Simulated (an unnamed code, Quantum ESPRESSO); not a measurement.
**Mode couplings of BeCo in the Bh ordering in a second program**

Aim: mode couplings and λ of BeCo in the Bh ordering by double-delta sums in Quantum ESPRESSO. The first relaxation steps of the session are not shown, so no cell shown is the starting entry, unless a step says so.

Main program and level: the unnamed code and Quantum ESPRESSO 7.5; DFT PBE, scalar-relativistic, plane waves, PAW, in the first sound run; inputs show where later runs differ.

The structure was built from a prototype and need not be the compound's stable phase.

### 1. The cell after earlier relaxation steps

The structure is hexagonal, space group P-6m2 (No. 187). The conventional cell has a = 2.441 Å, b = 2.441 Å, c = 3.525 Å, α = 90.00°, β = 90.00°, γ = 120.00°. Nearest to Be lie 6 Co at 2.26 Å and 6 Be at 2.44 Å. Nearest to Co lie 6 Be at 2.26 Å and 6 Co at 2.44 Å. Farther neighbours are not listed.

### 2. Tight relaxation

Residual forces and stress shift phonon frequencies, so the cell is relaxed again, with tight thresholds and the mesh and smearing of this input. Earlier relaxation steps are not shown.

File input.yaml:

```yaml
crystal:
  lattice:
    - [2.440619312, 2.9505e-06, 0.0]
    - [-1.2203122113, 2.1136368499, 0.0]
    - [0.0, 0.0, 3.5252629504]
  atoms:
    - { symbol: Be, position: [0.3333333333, 0.6666666667, 0.25] }
    - { symbol: Co, position: [0.6666666667, 0.3333333333, 0.75], spin: 0.18 }
kpoints:
  mp_grid: { grid: [15, 15, 8] }
hamiltonian:
  xc: pbe
scf:
  occupations: { method: gaussian, width: 0.15 }
output:
  forces: true
  stress: true
  eigenvalues: true
  populations: true
magnetization:
  spin_polarized: true
relax:
  adjacent_minimum: "off"
  f_tol: 0.001
  max_steps: 60
  cell: { stress_tol: 0.01 }
```

On the command line:

```
$ dft run input.yaml --threads 4 --pin off --max-ram 8192MiB --backend cpu --events-out ev --progress --plain --runs-dir out
```

Numbers of over 12 decimals in the logs are rounded to 6 here.

The log of the run:

```text
[the first part of the log is left out]
  E_aug_tail   = 0.000109  (compensation charges beyond the density's cutoff)
  E_ewald      = -2313.341197
  E_smearing   = -0.019927  (= −TS)
  E_closure    = 0.000000  (closes the sum)
  Σ components = -5219.210017   (vs F -5219.210017, Δ=0.00e0)
--- Forces (eV/Å), atoms counted from 1 ---
  atom   1  Be    -0.00000000     0.00000000    -0.00000000
  atom   2  Co    -0.00000000    -0.00000000     0.00000000
  max |Σ_I F_I| component: 4.63e-17 eV/Å
--- Stress (GPa, compression-positive) ---
        0.004973      -0.000000      -0.000000
       -0.000000       0.004973      -0.000000
       -0.000000      -0.000000      -0.004228
  P = ⅓ Tr σ = 0.0019 GPa (0.019 kbar)
--- Band table (eV; the first three rows and the last of 270) ---
  k-point 0 ↑: bands = ["-80.5454", "-43.7740", "-43.7740", "-43.5898", "4.5622", "10.7665", "12.6384", "12.6384", "13.6082", "14.1446", "14.1446", "21.5615", "29.3731", "29.3731"]
  k-point 1 ↑: bands = ["-80.5454", "-43.7740", "-43.7740", "-43.5902", "4.7372", "10.5178", "12.6438", "12.6438", "13.2507", "14.1305", "14.1305", "22.4385", "29.3955", "29.3955"]
  k-point 2 ↑: bands = ["-80.5454", "-43.7739", "-43.7739", "-43.5913", "5.2539", "9.7029", "12.6572", "12.6572", "12.7248", "14.0967", "14.0967", "24.5887", "29.4449", "29.4449"]
  k-point 134 ↓: bands = ["-80.4125", "-43.9075", "-43.9051", "-43.4769", "10.9981", "11.4867", "11.7082", "12.2141", "13.7585", "14.8122", "18.3223", "19.0956", "21.3033", "22.6720"]
--- Relaxed structure (1 steps of the walk, 1 accepted, 1 SCFs on fresh bases) ---
  F+E_penalty+E_count = -5219.21001743 eV   max|allowed force component| = 4.626e-17 eV/Å   (the final SCF, on the basis selected at the relaxed cell)
  cell:  # Å, volume = 18.1854 Å³
    - [2.440619, 2.950553142868224e-6, 0.0]
    - [-1.220312, 2.113637, 0.0]
    - [0.0, 0.0, 3.5252629504]
  atoms:
    - { symbol: Be, position: [0.333333, 0.666667, 0.25] }
    - { symbol: Co, position: [0.666667, 0.333333, 0.75] }
--- Löwdin populations: 2 sites ---
  site symbol       q [e]    m [muB]
     0     Be      1.0469    -0.0008
     1     Co     17.2082     0.0656
  spilling = 0.039204 (of n_electrons = 19.000000)
```

The job ended after 7.1 s (4 threads of Arm Neoverse V1, shared host; peak memory 0.38 GiB; 26 s of CPU time).

Little changed from the start: no atom moved by 0.005 Å and no cell edge by 0.1 %.

This step gave:

* magnetization: 0.05887 μB
* absolute magnetization: 0.07308 μB
* site moments: -0.003180, 0.06545 μB
* pressure: 0.001906 GPa
* volume per atom: 9.093 Å³
* metallic on mesh: yes
* gap on the k-mesh: 0 eV

The largest force is now zero by symmetry and the largest stress component 0.0050 GPa.

### 3. Ground state with pw.x

ph.x needs a tightly converged ground state on the same k mesh; the cell is that of the step before.

This step: DFT PBE, scalar-relativistic, plane waves, GBRV ultrasoft pseudopotentials (Quantum ESPRESSO 7.5).

File pw.in:

```
 &control
    calculation='scf',
    prefix='x',
    outdir='./tmp',
    pseudo_dir='./pseudo',
    tprnfor=.true.,
    tstress=.true.,
 /
 &system
    ibrav=0,
    nat=2,
    ntyp=2,
    ecutwfc=52.0,
    ecutrho=416.0,
    occupations='smearing',
    smearing='fd',
    degauss=0.00734986,
    nbnd=20,
    nspin=2,
    starting_magnetization(1)=-0.003,
    starting_magnetization(2)=0.008,
 /
 &electrons
    conv_thr=1.0d-11,
    mixing_beta=0.5,
 /
ATOMIC_SPECIES
 Be      9.0122  Be.upf
 Co     58.9332  Co.upf
CELL_PARAMETERS angstrom
     2.440619312    0.000002951    0.000000000
    -1.220312211    2.113636850    0.000000000
     0.000000000    0.000000000    3.525262950
ATOMIC_POSITIONS crystal
 Be     0.333333333   0.666666667   0.250000000
 Co     0.666666667   0.333333333   0.750000000
K_POINTS automatic
 10 10 6 0 0 0
```

On the command line:

```
$ OMP_NUM_THREADS=1 mpirun -n 4 pw.x -nk 4 -in pw.in > pw.x.log
```

The log of the run:

```text
Program PWSCF v.7.5

     This program is part of the open-source Quantum ESPRESSO suite
     for quantum simulation of materials; please cite
         "P. Giannozzi et al., J. Phys.:Condens. Matter 21 395502 (2009);
         "P. Giannozzi et al., J. Phys.:Condens. Matter 29 465901 (2017);
         "P. Giannozzi et al., J. Chem. Phys. 152 154105 (2020);
     in publications or presentations arising from this work. More details at

     Message from routine setup:
     using ibrav=0 with symmetry is DISCOURAGED, use correct ibrav instead

     G-vector sticks info
     --------------------
     sticks:   dense  smooth     PW     G-vecs:    dense   smooth      PW
     Sum         595     313     91                17485     6235    1127

     Using Slab Decomposition

     bravais-lattice index     =            0
     lattice parameter (alat)  =       4.6121  a.u.
     unit-cell volume          =     122.7210 (a.u.)^3
     number of atoms/cell      =            2
     number of atomic types    =            2
     number of electrons       =        21.00
     number of Kohn-Sham states=           20
     kinetic-energy cutoff     =      52.0000  Ry
     charge density cutoff     =     416.0000  Ry
     scf convergence threshold =      1.0E-11
     mixing beta               =       0.5000
     number of iterations used =            8  plain     mixing
     Exchange-correlation= SLA  PW   PBE  PBE
                           (   1   4   3   4   0   0   0)

     celldm(1)=   4.612102  celldm(2)=   0.000000  celldm(3)=   0.000000
     celldm(4)=   0.000000  celldm(5)=   0.000000  celldm(6)=   0.000000

     crystal axes: (cart. coord. in units of alat)
               a(1) = (   1.000000   0.000001   0.000000 )
               a(2) = (  -0.500001   0.866025   0.000000 )
               a(3) = (   0.000000   0.000000   1.444413 )

     reciprocal axes: (cart. coord. in units 2 pi/alat)
               b(1) = (  0.999999  0.577351 -0.000000 )
               b(2) = ( -0.000001  1.154701  0.000000 )
               b(3) = (  0.000000 -0.000000  0.692323 )

     PseudoPot. # 1 for Be read from file:
     ./pseudo/Be.upf
     Pseudo is Ultrasoft, Zval =  4.0
     Using radial grid of  769 points,  6 beta functions with:
                l(1) =   0
                l(2) =   0
                l(3) =   0
                l(4) =   1
                l(5) =   1
                l(6) =   2
     Q(r) pseudized with 10 coefficients,  rinner =    1.000   1.000   1.000
                                                       1.000   1.000

     PseudoPot. # 2 for Co read from file:
     ./pseudo/Co.upf
     Pseudo is Ultrasoft + core correction, Zval = 17.0
     Using radial grid of  863 points,  6 beta functions with:
                l(1) =   0
                l(2) =   0
                l(3) =   1
                l(4) =   1
                l(5) =   2
                l(6) =   2
     Q(r) pseudized with  8 coefficients,  rinner =    1.200   1.200   1.200
                                                       1.200   1.200

     atomic species   valence    mass     pseudopotential
     Be                4.00     9.01220     Be( 1.00)
     Co               17.00    58.93320     Co( 1.00)

     Starting magnetic structure
     atomic species   magnetization
     Be             -0.003
     Co              0.008

      6 Sym. Ops. (no inversion) found ( 3 have fractional translation)

   Cartesian axes

     site n.     atom                  positions (alat units)
         1        Be     tau(   1) = (  -0.0000007   0.5773503   0.3611033  )
         2        Co     tau(   2) = (   0.4999997   0.2886757   1.0833100  )

     number of k points=    72  Fermi-Dirac smearing, width (Ry)=  0.0073
                       cart. coord. in units 2pi/alat
        k(    1) = (   0.0000000   0.0000000   0.0000000), wk =   0.0016667
        k(    2) = (   0.0000000   0.0000000   0.1153871), wk =   0.0033333
        k(    3) = (   0.0000000   0.0000000   0.2307742), wk =   0.0033333
        k(    4) = (   0.0000000   0.0000000  -0.3461613), wk =   0.0016667
        k(    5) = (  -0.0000001   0.1154701   0.0000000), wk =   0.0100000
        k(    6) = (  -0.0000001   0.1154701   0.1153871), wk =   0.0200000
        k(    7) = (  -0.0000001   0.1154701   0.2307742), wk =   0.0200000
        k(    8) = (  -0.0000001   0.1154701  -0.3461613), wk =   0.0100000
        k(    9) = (  -0.0000003   0.2309401   0.0000000), wk =   0.0100000
        k(   10) = (  -0.0000003   0.2309401   0.1153871), wk =   0.0200000
        k(   11) = (  -0.0000003   0.2309401   0.2307742), wk =   0.0200000
        k(   12) = (  -0.0000003   0.2309401  -0.3461613), wk =   0.0100000
        k(   13) = (  -0.0000004   0.3464102   0.0000000), wk =   0.0100000
        k(   14) = (  -0.0000004   0.3464102   0.1153871), wk =   0.0200000
        k(   15) = (  -0.0000004   0.3464102   0.2307742), wk =   0.0200000
        k(   16) = (  -0.0000004   0.3464102  -0.3461613), wk =   0.0100000
[...]
k(   65) = (   0.2000006  -0.4618800   0.0000000), wk =   0.0100000
        k(   66) = (   0.2000006  -0.4618800   0.1153871), wk =   0.0200000
        k(   67) = (   0.2000006  -0.4618800   0.2307742), wk =   0.0200000
        k(   68) = (   0.2000006  -0.4618800  -0.3461613), wk =   0.0100000
        k(   69) = (   0.2999994   0.5196156   0.0000000), wk =   0.0100000
        k(   70) = (   0.2999994   0.5196156   0.1153871), wk =   0.0200000
        k(   71) = (   0.2999994   0.5196156   0.2307742), wk =   0.0200000
        k(   72) = (   0.2999994   0.5196156  -0.3461613), wk =   0.0100000

     Dense  grid:    17485 G-vectors     FFT dimensions: (  30,  30,  48)

     Smooth grid:     6235 G-vectors     FFT dimensions: (  24,  24,  32)

     Check: negative core charge=   -0.000028
     Generating pointlists ...
     new r_m :   0.3814 (alat units)  1.7591 (a.u.) for type    1
     new r_m :   0.3814 (alat units)  1.7591 (a.u.) for type    2

     Initial potential from superposition of free atoms

     starting charge      19.9998, renormalised to      21.0000
     Starting wfcs are   18 randomized atomic wfcs +    2 random wfcs

     Self-consistent Calculation

     iteration #  1     ecut=    52.00 Ry     beta= 0.50
     Davidson diagonalization with overlap
     ethr =  1.00E-02,  avg # of iterations =  4.6

     total energy              =    -319.70362328 Ry
     estimated scf accuracy    <      12.87878182 Ry

     total magnetization       =     0.06 Bohr mag/cell
     absolute magnetization    =     0.07 Bohr mag/cell

     iteration #  2     ecut=    52.00 Ry     beta= 0.50
     Davidson diagonalization with overlap
     ethr =  1.00E-02,  avg # of iterations =  2.7

     total energy              =    -325.66349461 Ry
     estimated scf accuracy    <      23.94076842 Ry

     total magnetization       =     0.00 Bohr mag/cell
     absolute magnetization    =     0.01 Bohr mag/cell

     iteration #  3     ecut=    52.00 Ry     beta= 0.50
     Davidson diagonalization with overlap
     ethr =  1.00E-02,  avg # of iterations =  2.0

     total energy              =    -326.84260911 Ry
     estimated scf accuracy    <       3.00201309 Ry

     total magnetization       =     0.02 Bohr mag/cell
     absolute magnetization    =     0.03 Bohr mag/cell

     iteration #  4     ecut=    52.00 Ry     beta= 0.50
     Davidson diagonalization with overlap
     ethr =  1.00E-02,  avg # of iterations =  1.0

     total energy              =    -326.85459052 Ry
     estimated scf accuracy    <       0.99953220 Ry

     total magnetization       =     0.04 Bohr mag/cell
     absolute magnetization    =     0.05 Bohr mag/cell

     iteration #  5     ecut=    52.00 Ry     beta= 0.50
     Davidson diagonalization with overlap
     ethr =  4.76E-03,  avg # of iterations =  1.0

     total energy              =    -326.62692685 Ry
     estimated scf accuracy    <       0.87144833 Ry

     total magnetization       =     0.05 Bohr mag/cell
     absolute magnetization    =     0.06 Bohr mag/cell

     iteration #  6     ecut=    52.00 Ry     beta= 0.50
     Davidson diagonalization with overlap
     ethr =  4.15E-03,  avg # of iterations =  1.0

     total energy              =    -326.75168958 Ry
     estimated scf accuracy    <       0.05887847 Ry

     total magnetization       =     0.06 Bohr mag/cell
     absolute magnetization    =     0.08 Bohr mag/cell

     iteration #  7     ecut=    52.00 Ry     beta= 0.50
     Davidson diagonalization with overlap
     ethr =  2.80E-04,  avg # of iterations =  1.4

     total energy              =    -326.75741259 Ry
     estimated scf accuracy    <       0.00049539 Ry

     total magnetization       =     0.04 Bohr mag/cell
     absolute magnetization    =     0.06 Bohr mag/cell

     iteration #  8     ecut=    52.00 Ry     beta= 0.50
     Davidson diagonalization with overlap
     ethr =  2.36E-06,  avg # of iterations =  3.0

     total energy              =    -326.75705469 Ry
     estimated scf accuracy    <       0.00336736 Ry

     total magnetization       =     0.03 Bohr mag/cell
     absolute magnetization    =     0.05 Bohr mag/cell

     iteration #  9     ecut=    52.00 Ry     beta= 0.50
     Davidson diagonalization with overlap
     ethr =  2.36E-06,  avg # of iterations =  2.0

     total energy              =    -326.75738164 Ry
     estimated scf accuracy    <       0.00007363 Ry

     total magnetization       =     0.03 Bohr mag/cell
     absolute magnetization    =     0.04 Bohr mag/cell

     iteration # 10     ecut=    52.00 Ry     beta= 0.50
     Davidson diagonalization with overlap
     ethr =  3.51E-07,  avg # of iterations =  1.1

     total energy              =    -326.75738914 Ry
     estimated scf accuracy    <       0.00024004 Ry

     total magnetization       =     0.02 Bohr mag/cell
     absolute magnetization    =     0.03 Bohr mag/cell

     iteration # 11     ecut=    52.00 Ry     beta= 0.50
     Davidson diagonalization with overlap
     ethr =  3.51E-07,  avg # of iterations =  1.0

     total energy              =    -326.75736953 Ry
     estimated scf accuracy    <       0.00008505 Ry

     total magnetization       =     0.02 Bohr mag/cell
     absolute magnetization    =     0.03 Bohr mag/cell

     iteration # 12     ecut=    52.00 Ry     beta= 0.50
     Davidson diagonalization with overlap
     ethr =  3.51E-07,  avg # of iterations =  1.1

     total energy              =    -326.75738903 Ry
     estimated scf accuracy    <       0.00000242 Ry

     total magnetization       =     0.00 Bohr mag/cell
     absolute magnetization    =     0.00 Bohr mag/cell

     iteration # 13     ecut=    52.00 Ry     beta= 0.50
     Davidson diagonalization with overlap
     ethr =  1.15E-08,  avg # of iterations =  1.6

     total energy              =    -326.75738983 Ry
     estimated scf accuracy    <       0.00000004 Ry

     total magnetization       =     0.00 Bohr mag/cell
     absolute magnetization    =     0.00 Bohr mag/cell

     iteration # 14     ecut=    52.00 Ry     beta= 0.50
     Davidson diagonalization with overlap
     ethr =  1.95E-10,  avg # of iterations =  2.0

     total energy              =    -326.75738984 Ry
     estimated scf accuracy    <          4.9E-09 Ry

     total magnetization       =     0.00 Bohr mag/cell
     absolute magnetization    =     0.00 Bohr mag/cell

     iteration # 15     ecut=    52.00 Ry     beta= 0.50
     Davidson diagonalization with overlap
     ethr =  2.32E-11,  avg # of iterations =  2.0

     total energy              =    -326.75738985 Ry
     estimated scf accuracy    <          1.5E-10 Ry

     total magnetization       =    -0.00 Bohr mag/cell
     absolute magnetization    =     0.00 Bohr mag/cell

     iteration # 16     ecut=    52.00 Ry     beta= 0.50
     Davidson diagonalization with overlap
     ethr =  6.91E-13,  avg # of iterations =  2.0

     total energy              =    -326.75738985 Ry
     estimated scf accuracy    <          2.4E-11 Ry

     total magnetization       =     0.00 Bohr mag/cell
     absolute magnetization    =     0.00 Bohr mag/cell

     iteration # 17     ecut=    52.00 Ry     beta= 0.50
     Davidson diagonalization with overlap
     ethr =  1.13E-13,  avg # of iterations =  2.0

     Magnetic moment per site  (integrated on atomic sphere of radius R)
     atom   1 (R=0.381)  charge=  3.1176  magn=  0.0000
     atom   2 (R=0.381)  charge= 15.1540  magn= -0.0000

     End of self-consistent calculation

     Number of k-points >= 100: set verbosity='high' to print the bands.

     the Fermi energy is    14.3184 ev

!    total energy              =    -326.75738985 Ry
     estimated scf accuracy    <          2.4E-12 Ry
     smearing contrib. (-TS)   =      -0.00320232 Ry
     internal energy E=F+TS    =    -326.75418753 Ry

     The total energy is F=E-TS. E is the sum of the following terms:
     one-electron contribution =    -211.18021515 Ry
     hartree contribution      =     111.97086902 Ry
     xc contribution           =     -37.76565840 Ry
     ewald contribution        =    -189.77918300 Ry

     total magnetization       =    -0.00 Bohr mag/cell
     absolute magnetization    =     0.00 Bohr mag/cell

     convergence has been achieved in  17 iterations

     Forces acting on atoms (cartesian axes, Ry/au):

     atom    1 type  1   force =    -0.00000000    0.00000000    0.00000000
     atom    2 type  2   force =     0.00000000   -0.00000000    0.00000000

     Total force =     0.000000     Total SCF correction =     0.000000

     Computing stress (Cartesian axis) and pressure

          total   stress  (Ry/bohr**3)                   (kbar)     P=       -4.50
  -0.00006569   0.00000000   0.00000000           -9.66        0.00        0.00
   0.00000000  -0.00006569  -0.00000000            0.00       -9.66       -0.00
   0.00000000   0.00000000   0.00003955            0.00        0.00        5.82

     Writing all to output data dir ./tmp/x.save/ :
     XML data file, charge density, pseudopotentials, collected wavefunctions

   JOB DONE.
```

Numbers from this step:

```yaml
pressure: -0.4500 GPa
```

With these potentials, mesh and smearing the cell is at -0.45 GPa.

(Continued in part 2 of 6.)

[Logs are printed without paths, hosts, clocks, repeated set-up lines and the standing remarks that a program may print on its own settings, such as how far it seeks lower states.]

[Hosts, paths, dates, database ids (printed as entryN), source tags and the programs' standing remarks are cut or masked in the printed files.]
